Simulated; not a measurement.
Computed with DFT PBE, scalar-relativistic, plane waves, PAW, and for the lanthanide a 4f-in-core norm-conserving potential. Settings: cutoff 690 eV, Γ-centred meshes spaced at most about 0.3 Å⁻¹, and about 0.25 Å⁻¹ or finer for metals (2π included), Gaussian smearing. No spin polarisation.

Temperature and zero-point effects are left out.

Two relaxed structures of HoS4:

A.

```cif
data_structure
_symmetry_space_group_name_H-M 'P6/mmm'
_symmetry_Int_Tables_number 191
_cell_length_a 4.8334
_cell_length_b 4.8334
_cell_length_c 7.3021
_cell_angle_alpha 90.000
_cell_angle_beta 90.000
_cell_angle_gamma 120.000
_cell_volume 147.73
loop_
_atom_site_label
_atom_site_type_symbol
_atom_site_symmetry_multiplicity
_atom_site_Wyckoff_symbol
_atom_site_fract_x
_atom_site_fract_y
_atom_site_fract_z
_atom_site_occupancy
Ho1 Ho 1 b 0.00000 0.00000 0.50000 1
S1 S 2 d 0.33333 0.66667 0.50000 1
S2 S 2 e 0.00000 0.00000 0.86800 1
```

B.

```cif
data_structure
_symmetry_space_group_name_H-M 'P-43m'
_symmetry_Int_Tables_number 215
_cell_length_a 4.8338
_cell_length_b 4.8338
_cell_length_c 4.8338
_cell_angle_alpha 90.000
_cell_angle_beta 90.000
_cell_angle_gamma 90.000
_cell_volume 112.94
loop_
_atom_site_label
_atom_site_type_symbol
_atom_site_symmetry_multiplicity
_atom_site_Wyckoff_symbol
_atom_site_fract_x
_atom_site_fract_y
_atom_site_fract_z
_atom_site_occupancy
Ho1 Ho 1 a 0.00000 0.00000 0.00000 1
S1 S 4 e 0.30885 0.30885 0.30885 1
```

**Question.** Which would you expect to be lower, and how large is the difference?

**Answer.** A is lower, by 0.46 eV/atom. A has space group P6/mmm (No. 191), 29.5 Å³/atom and no gap on its mesh; B has space group P-43m (No. 215), 22.6 Å³/atom and no gap. Counting S atoms around Ho (those within 1.25 times the shortest such distance or 1.15 times the sum of covalent radii, 1.27 where that leaves under three), A has Ho 8 and B has Ho 4. A holds S–S pairs (shortest 1.93 Å); in B the shortest S–S distance is 2.61 Å, near bonding range too. The lower one is the more open, so pressure narrows the difference. In A, Ho is surrounded by 8 S at 2.69–2.79 Å; around S on a site of symmetry -6m2 lie 3 S at 2.79 Å and 3 Ho at 2.79 Å; S on a site of symmetry 6mm is surrounded by 1 S at 1.93 Å and 1 Ho at 2.69 Å. In B, around Ho lie 4 S at 2.59 Å; S is surrounded by 1 Ho at 2.59 Å and 3 S at 2.61 Å. Both come from invented guesses.

In P6/mmm, P-43m an odd number of valence electrons (the lanthanide is held trivalent, its 4f shell in the core) allows no gap without spin; another valence of the lanthanide, a larger cell or a magnetic state could open one. Cells relaxed within their symmetry can be saddle points.

The lanthanide is trivalent by construction, without f bands, f moments or other valences.
